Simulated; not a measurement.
IrRu:

```
Ru Ir
1.0
     2.75769    0.00000    0.00000
     0.00000    2.75769    0.00000
     0.00000    0.00000    3.89974
Ru Ir
1 1
Direct
  0.00000 0.00000 0.00000
  0.50000 0.50000 0.50000
```

The cell was built by a generator and needn't be a form met in nature.

* Program: an electronic-structure code
* Task: relaxation of cell and atoms
* Functional: B3LYP
* Potentials or basis: built-in PAW
* Cutoff: 420 eV (not typed: the program's choice for these potentials)
* k mesh: 5 × 5 × 4
* Occupations: fermi-dirac, width 0.05 eV
* Spin: no spin polarisation

At the start: volume 14.83 Å³/atom.

Task: Where does the relaxation end?

Result: It ends after 5 steps and the volume is 14.20 Å³/atom (-4.2 %); space group P4/mmm (No. 123, to 0.05 Å).

Step by step:
| step | energy change (eV) | largest force (eV/Å) | volume (Å³) |
| --- | --- | --- | --- |
| 1 | 0.0000 | 0.0000 | 29.66 |
| 2 | -0.0524 | 0.0000 | 28.60 |
| 3 | -0.0539 | 0.0000 | 28.39 |
| 4 | -0.0539 | 0.0000 | 28.41 |
| 5 | -0.0535 | 0.0000 | 28.41 |

Final structure:
```
CELL_PARAMETERS angstrom
2.71035 0.00000 0.00000
0.00000 2.71035 0.00000
0.00000 0.00000 3.86721
ATOMIC_POSITIONS crystal
Ru 0.00000 0.00000 0.00000
Ir 0.50000 0.50000 0.50000
```

Caveat: the k mesh is coarse (spacing up to 0.46 Å⁻¹), so the values aren't converged, least of all with exact exchange; the plane-wave basis is chosen anew once the cell has moved, so the energies of steps on either side of that aren't comparable; the PAW data sets come from PBE, with cores solved anew for the run's functional, which leaves a small shift of forces and pressure.

The B3LYP cell relaxation behind this (2 atoms in its input) took 35 s on one NVIDIA H100 GPU, with 2 threads of AMD EPYC 7R13 (Zen 3). The host was shared, so the time is rough. The program was a development build.
